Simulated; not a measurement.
All numbers below come from DFT PBE, scalar-relativistic, plane waves, PAW. Settings: cutoff 420 eV, Γ-centred meshes spaced at most about 0.3 Å⁻¹, and about 0.25 Å⁻¹ or finer for metals (2π included), Gaussian smearing. No spin polarisation.

Each guess is relaxed in cell and atoms at zero pressure, on a coarse mesh first where it starts far from rest and then on a converged one. The steps can't lower the symmetry of the start, but it can rise. Energies are static (0 K, no zero-point motion).

Two unrelaxed guesses for BPdRu₃:

Guess 1.

```xyz
5
Lattice="3.7021 0.0000 0.0000 0.0000 3.7021 0.0000 0.0000 0.0000 3.7021" Properties=species:S:1:pos:R:3 pbc="T T T"
B     0.0000    0.0000    0.0000
Ru    1.8510    0.0000    0.0000
Ru    0.0000    1.8510    0.0000
Ru    0.0000    0.0000    1.8510
Pd    1.8510    1.8510    1.8510
```

Guess 2.

```xyz
5
Lattice="3.8518 0.0000 0.0000 0.0000 3.8518 0.0000 0.0000 0.0000 3.8518" Properties=species:S:1:pos:R:3 pbc="T T T"
B     1.9259    1.9259    1.9259
Ru    0.0000    1.9259    1.9259
Ru    1.9259    0.0000    1.9259
Ru    1.9259    1.9259    0.0000
Pd    0.0000    0.0000    0.0000
```

Problem. Which guess leads to the lower structure, and by how much?

Solution. Both fall into one structure. Guess 1: Pm-3m at 10.1 Å³/atom → Pm-3m (antiperovskite type) at 13.3 Å³/atom; Guess 2: Pm-3m at 11.4 Å³/atom → Pm-3m (antiperovskite type) at 13.3 Å³/atom. Conventional cell: a = 4.054 Å. Around B lie 6 Ru at 2.03 Å; around Ru lie 2 B at 2.03 Å, 4 Pd at 2.87 Å and 8 Ru at 2.87 Å; Pd has 12 Ru at 2.87 Å.

```cif
data_structure
_symmetry_space_group_name_H-M 'Pm-3m'
_symmetry_Int_Tables_number 221
_cell_length_a 4.0541
_cell_length_b 4.0541
_cell_length_c 4.0541
_cell_angle_alpha 90.000
_cell_angle_beta 90.000
_cell_angle_gamma 90.000
_cell_volume 66.63
loop_
_atom_site_label
_atom_site_type_symbol
_atom_site_symmetry_multiplicity
_atom_site_Wyckoff_symbol
_atom_site_fract_x
_atom_site_fract_y
_atom_site_fract_z
_atom_site_occupancy
B1 B 1 a 0.00000 0.00000 0.00000 1
Ru1 Ru 3 d 0.50000 0.00000 0.00000 1
Pd1 Pd 1 b 0.50000 0.50000 0.50000 1
```

Ends held by symmetry can be saddle points. Even the lowest of the cells shown lies +0.26 eV/atom against the elements. Some structure types and database cells were kept out of the candidates from the start, so a known form may be missing.
